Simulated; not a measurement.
## Notes on a calculation: NaFeO2-type RbAcSe2

Level of theory: DFT, PBE, scalar-relativistic, no spin polarisation; plane waves to 600 eV with PAW datasets, Γ-centred 6×6×6 mesh, 0.05 eV Gaussian smearing; PAW files: the program's generated set soft_2.

The structure was built from a prototype; whether the compound forms in it isn't claimed.

The first cell:

```cif
data_structure
_symmetry_space_group_name_H-M 'P 1'
_symmetry_Int_Tables_number 1
_cell_length_a 9.3313
_cell_length_b 9.3313
_cell_length_c 9.3313
_cell_angle_alpha 30.436
_cell_angle_beta 30.436
_cell_angle_gamma 30.436
_cell_volume 184.81
loop_
_atom_site_label
_atom_site_type_symbol
_atom_site_fract_x
_atom_site_fract_y
_atom_site_fract_z
_atom_site_occupancy
Rb1 Rb 0.50000 0.50000 0.50000 1
Ac1 Ac 0.00000 0.00000 0.00000 1
Se1 Se 0.26670 0.26670 0.26670 1
Se2 Se 0.73330 0.73330 0.73330 1
```

The first steps of the search for zero pressure:

| run | level | k-mesh | kind | V (Å³/atom) | P (GPa) | gap on the mesh (eV) |
| --- | --- | --- | --- | --- | --- | --- |
| 1 | PBE | 4×4×4 | fixed cell | 46.20 | -4.6 | 2.09 |
| 2 | PBE | 4×4×4 | shape and atoms relaxed, volume fixed | 46.20 | -3.8 | 2.01 |

**Question.** At which volume does PBE reach zero pressure?

**Answer.** 37.07 Å³/atom, about 19.8 % under the start.

The steps that followed:

| run | level | k-mesh | kind | V (Å³/atom) | P (GPa) | E − E(final) (meV/atom) | gap on the mesh (eV) |
| --- | --- | --- | --- | --- | --- | --- | --- |
| 3 | PBE | 4×4×4 | shape and atoms relaxed, volume fixed | 45.04 | -3.5 | – | 2.09 |
| 4 | PBE | 4×4×4 | shape and atoms relaxed, volume fixed | 42.79 | -2.9 | – | 2.29 |
| 5 | PBE | 4×4×4 | shape and atoms relaxed, volume fixed | 40.65 | -2.1 | – | 2.49 |
| 6 | PBE | 4×4×4 | shape and atoms relaxed, volume fixed | 38.62 | -1.0 | – | 2.56 |
| 7 | PBE | 4×4×4 | shape and atoms relaxed, volume fixed | 37.07 | 0.0 | – | 2.51 |
| 8 | PBE | 6×6×6 | shape and atoms relaxed, volume fixed | 37.07 | 0.0 | 0.0 | 2.52 |

The cell is relaxed to zero pressure at this level.

The final structure (symmetry read at 0.01 Å). It takes space group R-3m (No. 166, trigonal). The conventional cell has a = 4.615 Å, b = 4.615 Å, c = 24.113 Å, α = 90.00°, β = 90.00°, γ = 120.00°. Rb (site symmetry -3m) has 6 Se at 3.55 Å as nearest neighbours. Around Ac (site symmetry -3m) lie 6 Se at 3.14 Å. Around Se (site symmetry 3m) lie 3 Ac at 3.14 Å and 3 Rb at 3.55 Å. (Shells end 15 % past the nearest neighbour.)

At the final geometry the gap, band path included, is 2.52 eV. The equation of state gives B0 = 28 GPa and B0′ = 4.8. Against the elements' standard states, run alike and uncorrected, the formation energy is -1.81 eV/atom. The runs in the table took roughly 5 core-minutes.

**Reading the result.**

Within 0.6 eV of the edges the projected states are 88 % Se 4p at the top of the valence band and 78 % Ac 6d at the bottom of the conduction band. Crossing the gap moves an electron from the anion's filled p shell to the metal's empty orbitals, as in ionic insulators.

Shannon's ionic radii give a check on the bond lengths: Rb⁺ with 6 neighbours 1.52 Å + Se²⁻ 1.98 Å = 3.50 Å against a computed mean of 3.55 Å; Ac³⁺ with 6 neighbours 1.12 Å + Se²⁻ 1.98 Å = 3.10 Å against a computed mean of 3.14 Å. Sums and bonds agree within 3 %, so ion sizes set the bond lengths.

Bader charges against formal ones: Rb +0.78 (+1), Ac +1.92 (+3), Se −1.35 (−2). The cations give up 68 % of the formal charge; Bader charges stay under formal ones because the anions' density reaches into the cations' basins.

Semilocal functionals underestimate band gaps, commonly by a third or more. Spin–orbit coupling, which matters for such heavy elements, is left out.
